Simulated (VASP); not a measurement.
## From VASP inputs to the unnamed code: InSb (distorted rocksalt)

INCAR

```
ENCUT = 520
PREC = Accurate
GGA = PS
LCHARG = .FALSE.
NSW = 0
LREAL = .FALSE.
NELM = 120
SIGMA = 0.02
NBANDS = 16
ISMEAR = -1
ISIF = 2
EDIFF = 1E-7
LASPH = .TRUE.
IBRION = -1
LWAVE = .FALSE.
```

KPOINTS

```
KPOINTS created by Atomic Simulation Environment
0
Gamma
6 6 6
0 0 0
```

POSCAR

```
In Sb
 1.0000000000000000
     0.0327000000000000    3.1558999999999999    3.0209000000000001
     3.0209000000000001    0.0751000000000000    2.9784999999999999
     3.0985999999999998    3.1911999999999998   -0.0026000000000000
 In  Sb
   1   1
Cartesian
  6.0834662000000002  3.3181186999999999  2.9939103800000000
  3.0059893299999998  3.1750839499999999  3.0530059700000001
```

VASP ran with the recommended PBE PAW datasets (18 valence electrons in the cell).

Problem. Translate these files to an unnamed-code input.

Solution. 

```yaml
crystal:
  lattice:
    - [0.0327, 3.1559, 3.0209]
    - [3.0209, 0.0751, 2.9785]
    - [3.0986, 3.1912, -0.0026]
  atoms:
    - { symbol: In, position: [0.0173, 0.9885, 0.9994] }
    - { symbol: Sb, position: [0.5148, 0.5033, 0.474] }
kpoints:
  mp_grid: { grid: [6, 6, 6] }
hamiltonian:
  xc: pbesol
scf:
  occupations: { method: fermi_dirac, width: 0.02 }
  n_extra_bands: 4
output:
  forces: true
  stress: true
  eigenvalues: true
```

Other inputs would serve too.

```csv
,VASP,unnamed code
gap between bands v and c on the k mesh,-2.61 eV (bands overlap: a metal),-2.60 eV (bands overlap: a metal)
least direct gap on the k mesh,0.18 eV,0.18 eV
pressure,-1.8 GPa,-1.9 GPa
largest force,0.14 eV/Å,0.14 eV/Å
```

Datasets and cutoffs are each program's own. VASP's cell holds 18 valence electrons and the unnamed code's 28. The unnamed code's stress includes a Pulay correction; VASP's doesn't.
